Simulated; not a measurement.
# Si₆C: a bulk modulus from differences

It was reached by relaxing an invented guess, and it needn't be the stable form of this composition.

Level of theory: DFT PBE, scalar-relativistic, plane waves, PAW. Settings of the last relaxation (14-atom cell): 420 eV, 6×6×6 k points, Gaussian smearing of 0.02 eV, no spin polarisation.

```
CELL_PARAMETERS angstrom
4.80009 2.77133 2.97128
-4.80009 2.77133 2.97128
0.00000 -5.54266 2.97128
ATOMIC_POSITIONS crystal
Si 0.38709 0.13716 0.01275
Si 0.61291 0.86284 0.98725
Si 0.61690 0.74002 0.32064
Si 0.38310 0.25998 0.67936
Si 0.01275 0.38709 0.13716
Si 0.98725 0.61291 0.86284
Si 0.32064 0.61690 0.74002
Si 0.67936 0.38310 0.25998
Si 0.13716 0.01275 0.38709
Si 0.86284 0.98725 0.61291
Si 0.25998 0.67936 0.38310
Si 0.74002 0.32064 0.61690
C 0.91089 0.91089 0.91089
C 0.08911 0.08911 0.08911
```

The cell was set to several volumes, with shape and atoms relaxed at each where symmetry leaves them free. Pressure is positive in compression, and energies count from the lowest row.

```tsv
row	V (Å³/atom)	P (GPa)	ΔE (meV/atom)	gap on mesh (eV)
1	14.907	17.72	101.1	0.49
2	15.415	12.24	53.8	0.53
3	15.923	?	?	?
4	16.431	3.48	5.4	0.57
5	16.940	0.01	0.0	0.57
6	17.448	-2.96	4.8	0.56
7	17.956	-5.49	18.3	0.55
8	18.634	-8.28	47.6	0.52
```

Question: Find B = −V·ΔP/ΔV from rows 4 and 6 and from rows 1 and 2, and from the two its slope B′ and its value B0 at zero pressure.

Answer: Rows 4 and 6 give −(16.431 + 17.448)/2 × (-2.96 − (3.48))/(17.448 − 16.431) = 107.3 GPa at a mean pressure of 0.26 GPa. Rows 1 and 2 give −(14.907 + 15.415)/2 × (12.24 − (17.72))/(15.415 − 14.907) = 163.5 GPa at a mean pressure of 14.98 GPa. So B′ = (163.5 − 107.3)/(14.98 − (0.26)) = 3.82 and B0 = 107.3 − 3.82 × (0.26) = 106.3 GPa. A third-order Birch–Murnaghan fit to all the energies gives B0 = 106.5 GPa and B′ = 4.1.

Question: Estimate the pressure and energy of row 3.

Answer: From row 5, V0 = 16.940 × (1 + (0.01)/106.3) = 16.942 Å³/atom. Murnaghan's form P = (B0/B′)·[(V0/V)^B′ − 1] gives (106.3/3.82) × [(16.942/15.923)^3.82 − 1] = 7.44 GPa; the computed pressure is 7.53 GPa, so the estimate is off by -0.09 GPa. The work of compression from row 4, with the mean of the two pressures, gives ΔE = 5.4 + (7.44 + 3.48)/2 × (16.431 − 15.923)/160.2 × 1000 = 22.7 meV/atom (1 eV/Å³ = 160.2 GPa); the computed value is 22.7 meV/atom.

Question: Fit the gap against pressure through the other rows and estimate it at the computed pressure of row 3.

Answer: Over the 7 rows the mean pressure is 2.3886 GPa and the mean gap is 0.541 eV. The sums of products of deviations are S_xx = 543.4 and S_xy = -0.8761, so the slope is -0.8761/543.4 = -0.001612 (r = -0.52, rms misfit 0.02 eV). At 7.53 GPa the line gives 0.541 + (-0.001612) × (7.53 − 2.3886) = 0.53 eV. The computed value is 0.56 eV, so the line is off by -0.03 eV, less than the largest miss among the fitted rows (0.04 eV). The rows follow a line poorly: the gap bends, or the lowest transition changes along the series.

Kohn–Sham gaps at this level usually fall short of measured ones. All volumes keep the k mesh of the relaxed cell. A later test with randomly moved atoms came back to the same energy, though modes that don't fit the test's cell weren't probed.

The bulk modulus near 106 GPa lies much closer to that of silicon than to that of silicon carbide. The coordinates suggest why: carbon sits in C–C pairs, each atom capped by three silicon atoms at stretched, probably weakened Si–C distances, while the remaining links are ordinary Si–Si bonds. Compression can therefore be taken up largely by the softer silicon framework, and the few short C–C links add little stiffness. Every atom has four neighbours, so the valence electrons can fill bonding states, in keeping with the gap found at every volume.

That gap is greatest around the equilibrium volume and shrinks both on compression and on expansion, so no single pressure coefficient describes it. In tetrahedral semiconductors, conduction valleys of different orbital character shift in opposite directions under pressure, and a change of the lowest valley is a likely cause here. Volume and gap alone can't confirm this; it would take the character of the band edges on both sides of the maximum.

Wall-clock times with 14 atoms in the input, where recorded: PBE cell relaxation (2 runs), 17 to 30 s each; PBE fixed-volume relaxation (7 runs), 66 s to 1.7 min each. They ran on one thread of Intel Xeon 6975P-C (Granite Rapids). Launch command: `dft run input.yaml --threads 1 --pin off --max-ram 2560MiB --backend cpu --events-out ev --progress --plain --runs-dir out`. The times give a sense of scale, and aren't a controlled comparison. The hosts were shared, and the program was a development build.
